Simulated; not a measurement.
## GeCl2: stable or not

The structure comes from a generated guess, relaxed at this level; another structure or a mixture of phases may lie lower.

The calculation used DFT PBE+D3(BJ), scalar-relativistic, plane waves, PAW. The final run on the 6-atom cell used 420 eV, a Γ-centred 6×6×2 mesh, 0.02 eV smearing and no spin polarisation.

```
Ge Cl
1.0
     3.88846    0.00000    0.00000
    -1.94423    3.36751    0.00000
     0.00000    0.00000   12.58521
Ge Cl
2 4
Direct
  0.33333 0.66667 0.76215
  0.66667 0.33333 0.23785
  0.00000 0.00000 0.64377
  0.66667 0.33333 0.88030
  0.00000 0.00000 0.35623
  0.33333 0.66667 0.11970
```

Formation energies are uncorrected and refer to the elements' standard structures at the same level (Cl₂ as a molecule).

Question: These tests were run: energy against the elements; phonons on a 2×2×1 q mesh. What do they show?

Answer:

```json
{"test": "energy against the elements", "result": "−0.882 eV/atom"}
{"test": "phonons on a 2×2×1 q mesh", "result": "imaginary modes down to 69i cm⁻¹"}
```

It fails one test: phonons on a 2×2×1 q mesh. So it isn't even a local minimum.

The run for the phonons used a 6×6×2 k mesh.

Wall time of the runs, where recorded: PBE+D3(BJ) single point (6 atoms), 6.6 s; PBE+D3(BJ) cell relaxation (2 runs, 6 atoms), 45 to 51 s each; PBE+D3(BJ) phonon run, 12 min. They ran on one thread of Intel Xeon at 2.5 GHz (Skylake/Cascade Lake). This isn't a like-for-like benchmark. The hosts were shared, and the program was a development build.
